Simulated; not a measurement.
## Single point on Te

System: Te placed on the sites of the bcc lattice (two-atom cell) (one element), then sheared and rattled.

Level of theory: PBE (full-potential LAPW, scalar-relativistic, point nuclei). Sampling: 2×2×2 (shift 0.5, 0.5, 0.5 mesh steps) mesh with 0.15 eV Fermi–Dirac smearing (a coarse mesh, not converged over the zone). For a metal, stress, forces and moments on so few k-points can be far from the converged ones. No spin polarisation. Atoms are numbered as listed.

```
Te
1.0
     3.87403   -0.10846    0.03136
    -0.10846    3.88492   -0.01044
     0.03136   -0.01044    4.07949
Te
2
Direct
  0.63696 0.38435 0.79490
  0.15756 0.89650 0.30123
```

```tsv
atom	Fx (eV/Å)	Fy (eV/Å)	Fz (eV/Å)
Te1	-0.246	-0.169	-0.031
Te2	0.246	0.169	0.031
```

Stress tensor (GPa, compression positive):
```
-3.56 -5.33  1.29
-5.33 -3.13  0.24
 1.29  0.24 -1.44
```

```yaml
All-electron_E_−_TS_for_this_scheme: -369779.495 eV
Pressure: -2.71 GPa
Largest_force: 0.300 eV/Å
```

Problem. Repeat with r2SCAN by all-electron PAW datasets generated for the cell without frozen cores, scalar-relativistic, point nucleus.

Solution. Against PBE, the pressure increases by 0.17 GPa to -2.54 GPa, and the forces move by 0.185 eV/Å (r.m.s. over the atoms).

Forces in eV/Å:
```
Te1  -0.393 -0.276 -0.062
Te2   0.393  0.276  0.062
```

Problem. What does LDA (PW92) by all-electron full-potential LAPW, scalar-relativistic, point nucleus give for this geometry?

Solution. Compared with PBE, the pressure falls by 3.44 GPa to -6.15 GPa, and the forces move by 0.009 eV/Å (r.m.s. over the atoms).
